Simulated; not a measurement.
A single layer of Zr2CCl2 after relaxation (a trial structure of the M2XT2 hcp type):

```xyz
5
Lattice="3.3474 0.0000 0.0000 -1.6737 2.8989 0.0000 0.0000 0.0000 36.3617" Properties=species:S:1:pos:R:3 pbc="T T F"
Zr    0.0000    1.9326   18.2566
Zr    1.6737    0.9663   15.7434
C     0.0000    0.0000   17.0000
Cl    0.0000    0.0000   20.0821
Cl    0.0000    0.0000   13.9179
```

Computed with an electronic-structure code, DFT PBE+D3(BJ), scalar-relativistic, plane waves, PAW. Plane waves to 420 eV, a k mesh through Γ of 12×12×1 on the computed 5-atom cell and Gaussian smearing (0.10 eV); no spin polarisation. The sheet is isolated along c (Coulomb cut-off).

For the sheet, the band gap on the sampled k points is none (metal or semimetal), the work function is 4.15 eV and the bader charges (e) is Zr1 1.71, Zr2 1.71, C3 -2.06, Cl4 -0.68, Cl5 -0.68.

Path Γ–M–K–Γ, 16 steps a segment, one row in 2; levels in eV from the Fermi level, bands counted among those of the PAW valence electrons:

```
k (1/Å) point band 19  band 20  band 21  band 22  band 23  band 24
  0.000      Γ    -3.20    -3.20    -0.12     0.63     0.63     1.49
  0.136           -3.26    -3.22    -0.07     0.42     0.69     1.39
  0.271           -3.41    -3.24    -0.19     0.15     0.87     1.28
  0.406           -3.44    -3.20    -0.76     0.35     1.17     1.23
  0.542           -3.33    -3.10    -1.26     0.59     1.25     1.55
  0.677           -3.21    -2.99    -1.62     0.82     1.44     1.99
  0.813           -3.13    -2.89    -1.83     1.08     1.80     2.45
  0.948           -3.11    -2.83    -1.92     1.35     2.21     2.89
  1.084      M    -3.11    -2.82    -1.94     1.49     2.44     3.08
  1.162           -3.09    -2.87    -1.87     1.43     2.44     2.96
  1.240           -3.04    -3.01    -1.71     1.27     2.43     2.85
  1.318           -3.18    -2.97    -1.49     1.05     2.39     2.75
  1.397           -3.34    -2.89    -1.23     0.82     2.34     2.64
  1.475           -3.48    -2.81    -0.94     0.60     2.29     2.53
  1.553           -3.60    -2.75    -0.63     0.39     2.26     2.43
  1.631           -3.70    -2.71    -0.33     0.18     2.26     2.41
  1.709      K    -3.78    -2.70    -0.06    -0.06     2.29     2.49
  1.866           -3.58    -2.73    -0.58     0.29     1.91     2.77
  2.022           -3.37    -2.77    -1.09     0.41     1.43     3.28
  2.179           -3.27    -2.82    -1.38     0.48     1.02     3.04
  2.335           -3.33    -2.93    -1.30     0.43     0.89     2.28
  2.491           -3.47    -3.09    -0.89     0.25     1.01     1.72
  2.648           -3.50    -3.21    -0.28     0.09     0.94     1.41
  2.804           -3.29    -3.22    -0.05     0.35     0.71     1.38
  2.961      Γ    -3.20    -3.20    -0.12     0.63     0.63     1.49
```

Timing: the PBE+D3(BJ) single point behind this (5 atoms in its input) took 87 s (wall time) on one thread (processor not recorded). The program was a development build.
